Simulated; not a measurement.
**fluorite-structured PbSe₂**

The computed numbers are results of PBE with spin–orbit coupling (two-component spinors) in a plane-wave PAW code at 420 eV, Γ-centred 8×8×8 mesh, 0.05 eV Gaussian smearing; PAW files: the program's generated set soft_2.

```xyz
3
Lattice="0.0000 3.5610 3.5610 3.5610 0.0000 3.5610 3.5610 3.5610 0.0000" Properties=species:S:1:pos:R:3 pbc="T T T"
Pb    0.0000    0.0000    0.0000
Se    1.7805    1.7805    1.7805
Se    5.3415    5.3415    5.3415
```

The start was a prototype's sites filled with these elements, not a measured cell.

The cell is relaxed to zero pressure at this level.

Path: Γ–X–U | K–Γ–L–W–X, with Γ = (0.000, 0.000, 0.000), X = (0.500, 0.000, 0.500), U = (0.625, 0.250, 0.625), K = (0.375, 0.375, 0.750), L = (0.500, 0.500, 0.500), W = (0.500, 0.250, 0.750) in reciprocal vectors of the calculation's cell.

**Question.** Is it a metal or an insulator, and if it has a gap, where are the band edges on this path?

**Answer.** A metal: bands cross the Fermi level.

Levels between -4 and 4 eV from the Fermi level at the path's named points:
| point | below E_F (eV) | above E_F (eV) |
| --- | --- | --- |
| Γ | -2.31 -2.31 -2.02 -2.02 -2.02 -2.02 -1.60 -1.60 -0.73 -0.73 -0.73 -0.73 | 1.67 1.67 2.81 2.81 2.81 2.81 |
| X | -3.81 -3.81 -3.71 -3.71 -1.30 -1.30 | 0.17 0.17 0.48 0.48 0.62 0.62 2.44 2.44 |
| U and K | -3.60 -3.60 -3.44 -3.44 -1.01 -1.01 -0.67 -0.67 -0.17 -0.17 | 0.52 0.52 3.43 3.43 |
| L | -2.74 -2.74 -2.40 -2.40 -2.24 -2.24 -1.54 -1.54 -1.35 -1.35 | 0.48 0.48 3.41 3.41 |
| W | -2.34 -2.34 -2.12 -2.12 -0.68 -0.68 | 0.45 0.45 0.50 0.50 3.35 3.35 |

The run behind this (3 atoms in its input, 2 SCF iterations) took 27 s (wall time) on 4 threads (processor not recorded). The program was a development build.
